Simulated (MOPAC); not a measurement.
# How the settings of MOPAC move a run on SnCl2

Simulated with MOPAC 23.2.5. This is a test of settings. The cell was built from a prototype and was relaxed with r2SCAN+rVV10 in plane waves (unnamed code). Not every such cell is a known phase. All runs are without spin polarisation.

Space group R3m (No. 160), trigonal; conventional cell a = 4.008 Å, c = 18.732 Å, 28.95 Å³ an atom. Sn has 6 Cl at 2.87 Å; Cl has 3 Sn at 2.87 Å.

The base run uses PM7 on a cluster of 81 atoms.

```
PM7 1SCF GRADIENTS AUX(PRECISION=6) THREADS=1
crystal as a cluster of 3x3x1 conventional cells

Sn 2.003935 1 1.156972 1 -12.486138 1
Cl 2.003935 1 1.156972 1 -4.543404 1
Cl 2.003935 1 1.156972 1 -7.945837 1
Sn 0.000000 1 4.627889 1 -12.486138 1
Cl 0.000000 1 4.627889 1 -4.543404 1
Cl 0.000000 1 4.627889 1 -7.945837 1
Sn 0.000000 1 2.313944 1 -6.242293 1
Cl 0.000000 1 2.313944 1 -17.031093 1
Cl 0.000000 1 2.313944 1 -1.701993 1
Sn 0.000000 1 0.000000 1 -18.729982 1
Cl 0.000000 1 0.000000 1 -10.787248 1
Cl 0.000000 1 0.000000 1 -14.189682 1
Sn -2.003935 1 8.098805 1 -12.486138 1
Cl -2.003935 1 8.098805 1 -4.543404 1
Cl -2.003935 1 8.098805 1 -7.945837 1
Sn -2.003935 1 5.784861 1 -6.242293 1
Cl -2.003935 1 5.784861 1 -17.031093 1
Cl -2.003935 1 5.784861 1 -1.701993 1
Sn -2.003935 1 3.470917 1 -18.729982 1
Cl -2.003935 1 3.470917 1 -10.787248 1
Cl -2.003935 1 3.470917 1 -14.189682 1
Sn -4.007869 1 9.255778 1 -6.242293 1
[... 46 lines left out ...]
Cl 6.011804 1 8.098805 1 -7.945837 1
Sn 6.011804 1 5.784861 1 -6.242293 1
Cl 6.011804 1 5.784861 1 -17.031093 1
Cl 6.011804 1 5.784861 1 -1.701993 1
Sn 6.011804 1 3.470917 1 -18.729982 1
Cl 6.011804 1 3.470917 1 -10.787248 1
Cl 6.011804 1 3.470917 1 -14.189682 1
Sn 4.007869 1 9.255778 1 -6.242293 1
Cl 4.007869 1 9.255778 1 -17.031093 1
Cl 4.007869 1 9.255778 1 -1.701993 1
Sn 4.007869 1 6.941833 1 -18.729982 1
Cl 4.007869 1 6.941833 1 -10.787248 1
Cl 4.007869 1 6.941833 1 -14.189682 1
Tv -6.011804 1 10.412750 1 0.000000 1
Tv 12.023608 1 0.000000 1 0.000000 1
Tv 0.000000 1 0.000000 1 -18.731534 1
```

Command: `mopac run.mop`. It took 8.8 s on 1 thread of Arm Neoverse V2, on a shared host, peak memory 0.097 GiB.

It converged with a gap of 7.06 eV. MOPAC's gap is a Hartree-Fock orbital gap, usually far wider than a measured one, and its energy is the heat of formation.

Each further run moved one setting: method (Hamiltonian); CUTOFP (reach of the lattice sums in Å); CHARGE (charge of the cell); cluster (size of the cluster in conventional cells). Changes are from the base run, which isn't itself converged in every setting; energies of another Hamiltonian, functional, basis or charge aren't compared.

```
                          setting  how it ended  gap change (eV)  energy change (meV/atom)  time (s)
                   method = MNDOD       refused                –                         –      0.04
                    method = MNDO     converged             1.89                         –       1.8
                      CUTOFP = 10     converged             0.04                     -46.6       4.9
                     method = AM1     converged            -1.13                         –       3.3
     CHARGE = 2 (poor on purpose)       refused                –                         –      0.04
cluster = 1x1x1 (poor on purpose)       refused                –                         –      0.04
```

With method = MNDOD nothing was computed: the Hamiltonian has no parameters for an element here. With CHARGE = 2 nothing was computed: the program refuses a charged unit cell. With cluster = 1x1x1 nothing was computed: the program stopped at its input check.

The end of the log, shortened, for method = MNDOD:

```
    NO.       ATOM           X           Y           Z
 Cl: (MNDO/d): W.THIEL AND A.A.VOITYUK, J. PHYS. CHEM., 100, 616 (1996)
 DATA ARE NOT AVAILABLE FOR ELEMENT NO. 50
          SOME ELEMENTS HAVE BEEN SPECIFIED FOR WHICH
          NO PARAMETERS ARE AVAILABLE.  CALCULATION STOPPED.
          Parameters for some elements are missing
           Empirical Formula: Sn27 Cl54  =    81 atoms
 *     Error and normal termination messages reported in this calculation     *
 * Parameters for some elements are missing                                   *
 * JOB ENDED NORMALLY                                                         *
 TOTAL JOB TIME:             0.01 SECONDS
 == MOPAC DONE ==
```

Spin-orbit coupling is left out, which matters wherever the heavy atoms make up the band edges.
